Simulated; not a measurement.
# WC-type YP: what the numbers say

Level of theory: DFT, PBE, scalar-relativistic, no spin polarisation; plane waves to 420 eV with PAW datasets, Γ-centred 10×10×10 mesh, 0.05 eV Gaussian smearing; PAW files: the program's generated set soft_2.

This is a trial structure; measured cells of the compound in the Crystallography Open Database are in space group Fm-3m (rock salt).

The relaxed structure (symmetry read at 0.01 Å). Symmetry: P-6m2, No. 187, hexagonal system. The conventional cell has a = 3.908 Å, b = 3.908 Å, c = 3.561 Å, α = 90.00°, β = 90.00°, γ = 120.00°. Y (site symmetry -6m2) is surrounded by 6 P at 2.87 Å. Around P (site symmetry -6m2) lie 6 Y at 2.87 Å. (Shells end 15 % past the nearest neighbour.)

Results at this level of theory:

```
Volume                                                : 23.55 Å³/atom
Band gap                                              : zero (semimetal)
Density of states at the Fermi level                  : about 0.02 states/(eV·atom) (so small a value isn't resolved on this mesh)
Bader charges                                         : Y 1.72; P -1.72 e
Formation energy from the elements (0 K, uncorrected) : -1.34 eV/atom
Bulk modulus (Birch–Murnaghan)                        : 79 GPa
Pressure derivative B0′                               : 3.9
```

Formal charges Y³⁺, P³⁻ balance and leave closed shells on every ion, yet the run finds no gap: the anions' valence bands overlap the cations' empty bands by 0.2 eV on the mesh. Semilocal functionals make gaps too small, by up to about 1 eV in such compounds, so the real crystal may have a narrow gap or be a semimetal.

Question: How ionic is it?

Answer: Bader charges against formal ones: Y +1.72 (+3), P −1.72 (−3). The cations give up 57 % of the formal charge; Bader charges stay under formal ones because the anions' density reaches into the cations' basins, the more so the higher the formal charge and the softer the anion.

Question: How stiff is it, in energy terms?

Answer: B0·V0 = 79.0 GPa × 23.56 Å³ = 11.62 eV/atom sets the scale: near the minimum ΔE ≈ ½ B0 V0 x², with x = V/V0 − 1, and a pressure of 0.8 GPa squeezes the volume by about 1 %. At the ends of the curve: x = −5.5 % predicts 17.6 meV/atom and the run gives 19.3; x = +10.0 % predicts 58.0 meV/atom and the run gives 49.6. Compression costs more and expansion less than the parabola says, since the crystal stiffens as it shrinks; B0′ measures that.

Wall time of the runs with 2 atoms in the input, where recorded: PBE fixed-volume relaxation (7 runs), 9.8 to 11 s each; PBE single point, 16 s. They ran on 2 threads of Arm Neoverse V2. Launch command: `dft run input.yaml --threads 2 --pin off --max-ram 2662MiB --backend cpu --events-out ev --progress --plain --runs-dir out`. This isn't a like-for-like benchmark. The hosts were shared with other jobs. The program was a development build.
